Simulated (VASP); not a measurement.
# MgSe (R-3m) in VASP: notebook, part 2 of 2

VASP 6.6.1.

**3. Single point, r2SCAN (epitaxial_111 strain -5.6%)**

POSCAR

```
MgSe
1.0
    0.1561950556      2.7395069736      2.7395069736
    2.7395069736      0.1561950556      2.7395069736
    2.7395069736      2.7395069736      0.1561950556
Mg Se
1 1
Direct
    0.0000000000      0.0000000000      0.0000000000
    0.5000000000      0.5000000000      0.5000000000
```

INCAR.step1

```
SYSTEM = MgSe
PREC = Accurate ; ENCUT = 520
ISMEAR = 0 ; SIGMA = 0.01
LREAL = .FALSE. ; LASPH = .TRUE.
NELM = 100 ; NBANDS = 11
GGA = PE ; ALGO = Normal
EDIFF = 1E-4 ; LWAVE = .TRUE.
LCHARG = .FALSE.
```

INCAR.step2

```
SYSTEM = MgSe
PREC = Accurate ; ENCUT = 520
EDIFF = 1E-6 ; ISMEAR = 0
SIGMA = 0.01 ; LREAL = .FALSE.
LASPH = .TRUE. ; NELM = 100
ALGO = Normal ; ISIF = 2
LWAVE = .FALSE. ; LCHARG = .FALSE.
METAGGA = R2SCAN ; LMIXTAU = .TRUE.
NBANDS = 11 ; ISTART = 1
```

KPOINTS

```
Automatic mesh
0
G
  8 8 8
  0 0 0
```

Potentials or basis: VASP PAW PBE potentials, release 64 (Mg, Se).

Started as:

```
$ cat potpaw_PBE.64/Mg/POTCAR potpaw_PBE.64/Se/POTCAR > POTCAR
$ cp INCAR.step1 INCAR
$ mpirun -np 1 vasp_std > vasp.out
$ cp INCAR.step2 INCAR
$ mpirun -np 1 vasp_std > vasp.out
```

Run time: 86 s. Hardware: 1 thread of Intel Xeon Platinum 8488C (Sapphire Rapids), shared host; peak memory 0.18 GiB.

It converged, with:

* Free energy: -21.2528 eV
* Pressure: 6.5 GPa
* Band gap on the k mesh: 2.11 eV, indirect (least direct gap 3.43 eV)

Stress tensor (GPa, compression positive):
```
 6.46 -3.41 -3.41
-3.41  6.46 -3.41
-3.41 -3.41  6.46
```

Levels at points of the mesh, in eV from the valence-band top:
| k point | band 1 | band 2 | band 3 | band 4 | band 5 | band 6 | band 7 | band 8 | band 9 |
| --- | --- | --- | --- | --- | --- | --- | --- | --- | --- |
| (0.00, 0.00, 0.00) | -14.19 | -1.03 | 0.00 | 0.00 | 3.43 | 6.96 | 8.16 | 8.16 | 10.42 |
| (0.50, 0.00, 0.00) | -12.75 | -5.67 | -1.46 | -0.92 | 3.91 | 6.02 | 6.61 | 9.71 | 12.18 |
| (0.50, 0.50, 0.00) | -12.43 | -5.10 | -2.75 | -1.94 | 2.11 | 4.08 | 12.38 | 13.05 | 13.56 |
| (0.50, 0.50, 0.50) | -13.08 | -6.05 | -0.57 | -0.57 | 4.97 | 7.17 | 7.17 | 10.43 | 12.12 |

Caveat: the PAW data sets were made with another functional, which shifts forces and pressure a little.

**4. Single point, r2SCAN (shear_xy strain -5.5%)**

POSCAR

```
MgSe
1.0
   -0.0751105944      2.7362693762      2.7362693762
    2.7362693762     -0.0751105944      2.7362693762
    2.6611587818      2.6611587818      0.0000000000
Mg Se
1 1
Direct
    0.0000000000      0.0000000000      0.0000000000
    0.5000000000      0.5000000000      0.5000000000
```

INCAR.step1

```
PREC = Accurate
ENCUT = 520
ISMEAR = 0
SIGMA = 0.01
LREAL = False
LASPH = True
NELM = 100
NBANDS = 11
GGA = PE
ALGO = Normal
EDIFF = 1E-4
LWAVE = True
LCHARG = False
```

INCAR.step2

```
PREC = Accurate
ENCUT = 520
EDIFF = 1E-7
ISMEAR = 0
SIGMA = 0.01
LREAL = False
LASPH = True
NELM = 100
ALGO = Normal
ISIF = 2
LWAVE = False
LCHARG = False
METAGGA = R2SCAN
LMIXTAU = True
NBANDS = 11
ISTART = 1
```

KPOINTS

```
Automatic mesh
0
Gamma
  8 8 8
```

Potentials or basis: VASP PAW PBE potentials, release 64 (Mg, Se).

Started as:

```
$ cat potpaw_PBE.64/Mg/POTCAR potpaw_PBE.64/Se/POTCAR > POTCAR
$ cp INCAR.step1 INCAR
$ mpirun -np 1 vasp_std > vasp.out
$ cp INCAR.step2 INCAR
$ mpirun -np 1 vasp_std > vasp.out
```

OUTCAR:

```text
PREC = Accurate
   ENCUT = 520
   EDIFF = 1E-7
   ISMEAR = 0
   LREAL = False
   LASPH = True
   NELM = 100
   ISIF = 2
   METAGGA = R2SCAN
   ISTART = 1

 ion  position               nearest neighbor table
   1  0.000  0.000  0.000-   2 2.74   2 2.74   2 2.74   2 2.74   2 2.74   2 2.74
   2  0.500  0.500  0.500-   1 2.74   1 2.74   1 2.74   1 2.74   1 2.74   1 2.74

  LATTYP: Found a body centered orthorhombic cell.
 ALAT       =     3.7634468408
 B/A-ratio  =     1.0564495399
 C/A-ratio  =     1.4541294148

  Lattice vectors:

 A1 = (   0.0751105944,  -2.7362693762,  -2.7362693762)
 A2 = (  -0.0751105944,   2.7362693762,  -2.7362693762)
 A3 = (   2.7362693762,  -0.0751105944,   2.7362693762)

Analysis of symmetry for initial positions (statically):
=====================================================================
 Subroutine PRICEL returns:
 Original cell was already a primitive cell.

 Routine SETGRP: Setting up the symmetry group for a
 body centered orthorhombic supercell.

 Subroutine GETGRP returns: Found  8 space group operations
 (whereof  8 operations were pure point group operations)
 out of a pool of  8 trial point group operations.

[... 175 lines left out ...]
      3       2.8671      2.00000
      4       3.1637      2.00000
      5       6.2445      0.00000
      6      10.4692      0.00000
      7      10.9653      0.00000
      8      11.3810      0.00000
      9      13.4284      0.00000
     10      13.4706      0.00000
     11      14.6764      0.00000
[... 309 lines left out ...]
 k-point    24 :       0.2500    0.0000    0.1250
  band No.  band energies     occupation
      1      -9.9962      2.00000
      2       0.3381      2.00000
      3       2.2075      2.00000
      4       2.4533      2.00000
      5       8.3203      0.00000
      6       9.8503      0.00000
      7      10.2803      0.00000
      8      11.8126      0.00000
      9      12.6631      0.00000
     10      14.0287      0.00000
     11      15.5457      0.00000

 [... further k-points ...]

------------------------ aborting loop because EDIFF is reached ----------------------------------------

  FORCE on cell =-STRESS in cart. coord.  units (eV):
  Direction    XX          YY          ZZ          XY          YZ          ZX
  --------------------------------------------------------------------------------------
  -------------------------------------------------------------------------------------
  Total       -0.0420574     -0.0420574     -0.1031196      0.6877874      0.0000000      0.0000000
  in kB       -1.6457868     -1.6457868     -4.0352702     26.9144572      0.0000000      0.0000000
  external PRESSURE =      -2.4422813 kB  Pullay stress =       0.0000000 kB

 VOLUME and BASIS-vectors are now :
 -----------------------------------------------------------------------------
  energy-cutoff  :      520.00
  volume of cell :       40.94
      direct lattice vectors                 reciprocal lattice vectors
    -0.075110594  2.736269376  2.736269376    -0.177848603  0.177848603  0.182730547
     2.736269376 -0.075110594  2.736269376     0.177848603 -0.177848603  0.182730547
     2.661158782  2.661158782  0.000000000     0.187888075  0.187888075 -0.182730547

 POSITION                                       TOTAL-FORCE (eV/Angst)
 -----------------------------------------------------------------------------------
      0.00000      0.00000      0.00000        -0.000000     -0.000000     -0.000000
      2.66116      2.66116      2.73627         0.000000      0.000000      0.000000
 -----------------------------------------------------------------------------------
    total drift:                               -0.000000     -0.000000      0.000000

  FREE ENERGIE OF THE ION-ELECTRON SYSTEM (eV)
  ---------------------------------------------------
  free  energy   TOTEN  =       -21.3610215551 eV

  energy  without entropy=      -21.3610215551  energy(sigma->0) =      -21.36102156
```

Wall time 2.2 min (1 thread of Intel Xeon Platinum 8488C (Sapphire Rapids), shared host); peak memory 0.2 GiB.

What came out:

* Free energy: -21.3610 eV
* Pressure: -0.2 GPa
* Band gap on the k mesh: 2.07 eV, indirect (least direct gap 3.08 eV)

Caveat: the PAW data sets were made with another functional, which shifts forces and pressure a little.

**5. The runs side by side**

| cell | gap on the mesh (eV) | pressure (GPa) |
| --- | --- | --- |
| shear_111 strain -1.8% | 2.35 | 0.9 |
| epitaxial_111 strain -5.6% | 2.11 | 6.5 |
| shear_xy strain -5.5% | 2.07 | -0.2 |

Alike in all rows: task single point; level r2SCAN; potentials or basis VASP PAW PBE potentials, release 64 (Mg, Se); no spin polarisation; k mesh 8 × 8 × 8; cutoff (eV) 520; smearing gaussian 0.01 eV.

Caveats: the PAW data sets were made with another functional, which shifts forces and pressure a little.

Total energies depend on the potentials used, so only differences within one code and one set of settings carry meaning.
